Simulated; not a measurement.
Method: DFT PBE, scalar-relativistic, plane waves, PAW. Settings: cutoff 420 eV, Γ-centred meshes spaced at most about 0.3 Å⁻¹ (2π included), Gaussian smearing. No spin polarisation.

Each guess is relaxed in cell and atoms at zero pressure, on a coarse mesh first where it starts far from rest and then on a converged one. The steps can't lower the symmetry of the start, but it can rise. Energies are static (0 K, no zero-point motion).

Two unrelaxed guesses for Zn2CdO3:

A.

```xyz
12
Lattice="3.3824 0.0000 0.0000 -1.6912 2.9293 0.0000 0.0000 0.0000 16.2505" Properties=species:S:1:pos:R:3 pbc="T T T"
Zn    0.0000    1.9528    0.0000
Zn    0.0000    1.9528    5.4168
Zn    1.6912    0.9764    8.1252
Zn    1.6912    0.9764   13.5420
Cd    0.0000    1.9528   10.8337
Cd    1.6912    0.9764    2.7085
O     0.0000    1.9528    2.0698
O     0.0000    1.9528    7.4866
O     0.0000    1.9528   12.9034
O     1.6912    0.9764    4.7781
O     1.6912    0.9764   10.1951
O     1.6912    0.9764   15.6118
```

B.

```xyz
6
Lattice="3.3605 0.0000 0.0000 -1.6803 2.9103 0.0000 0.0000 0.0000 8.2315" Properties=species:S:1:pos:R:3 pbc="T T T"
Zn    0.0000    1.9402    2.7438
Zn    1.6803    0.9701    5.4877
Cd    0.0000    0.0000    0.0000
O     0.0000    1.9402    6.8596
O     1.6803    0.9701    1.3719
O     0.0000    0.0000    4.1158
```

Question: Do they relax into the same structure? If not, which is lower?

Answer: No. A ends lower, by 92 meV/atom. A: P6_3mc at 13.4 Å³/atom → P6_3mc at 13.7 Å³/atom; B: P-3m1 at 13.4 Å³/atom → P-3m1 at 11.2 Å³/atom. Counting O atoms around Cd and Zn (those within 1.25 times the shortest such distance or 1.15 times the sum of covalent radii, 1.27 where that leaves under three), the end of A has Zn 4, Cd 4 and the end of B has Zn 6, Cd 6. End of A. Conventional cell: a = 3.374 Å, c = 16.706 Å. Zn on its first site is surrounded by 4 O at 1.97–2.04 Å; around Cd lie 4 O at 2.17–2.23 Å; around O on its first site lie 1 Zn at 1.97 Å and 3 Cd at 2.17 Å; 3 more sites not described. End of B. Conventional cell: a = 3.154 Å, c = 7.817 Å. Zn has 6 O at 2.18–2.19 Å; Cd has 6 O at 2.36 Å; O on a site of symmetry 3m is surrounded by 3 Zn at 2.18 Å and 3 Cd at 2.36 Å; 1 more site not described.

Ends held by symmetry can be saddle points. Neither end is the lowest form computed: that has Zn and Cd ordered on zinc blende sites, space group I-4m2 (No. 119) and lies 14 meV/atom below the better end. Some types were kept out of the candidates beforehand, so the set may lack a known form.
